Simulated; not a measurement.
This BI3 structure is the end of a relaxation. The cell was found from a structure generator's guess, not taken from experiment.

Method: DFT PBE, scalar-relativistic, plane waves, PAW. Cutoff 420 eV, Γ-centred mesh, Gaussian smearing, no spin polarisation.

```
CELL_PARAMETERS angstrom
4.38793 0.00000 0.00000
0.00000 4.38793 0.00000
0.00000 0.00000 9.72988
ATOMIC_POSITIONS crystal
B 0.00000 0.00000 0.58677
I 0.50000 0.00000 0.10118
I 0.00000 0.50000 0.10118
I 0.50000 0.50000 0.58789
```

Energies over the elements count from the elements' standard structures at the same level, with no fitted energy shifts.

(1) What space group does it have?

(2) What is its formation energy per atom?

(3) Is it a metal?

Answers

(1) P4mm (No. 99). Conventional cell: a = 4.388 Å, c = 9.730 Å. B has 4 I at 3.10 Å; I on a site of symmetry 2mm has 4 I at 3.10 Å; I on a site of symmetry 4mm has 4 B at 3.10 Å.

(2) +1.09 eV/atom. A positive value: parting into the elements would lower its energy.

(3) Yes, bands cross the Fermi level on the 8×8×4 mesh.

The last run used an 8×8×4 mesh (in the run's order of axes) for its 4-atom cell and Gaussian smearing of 0.01 eV. Weakly bound directions are ill-defined at this level, which has no dispersion term. These runs have no spin–orbit coupling, which can matter for I. The cell is a metal run without spin; a magnetic state may lie lower. The reference form of I is held partly by dispersion forces, which this level lacks. A structure relaxed within its symmetry needn't be a true minimum.

Wall time of the runs with 4 atoms in the input, where recorded: PBE single point, 7.4 s; PBE cell relaxation (3 runs), 83 s to 4.2 min each. They ran on one thread of Arm Neoverse V1. Launch command: `dft run input.yaml --threads 1 --pin off --max-ram 2048MiB --backend cpu --events-out ev --progress --plain --runs-dir out`. Each time covers all that its run computed. The hosts were shared, and the program was a development build.
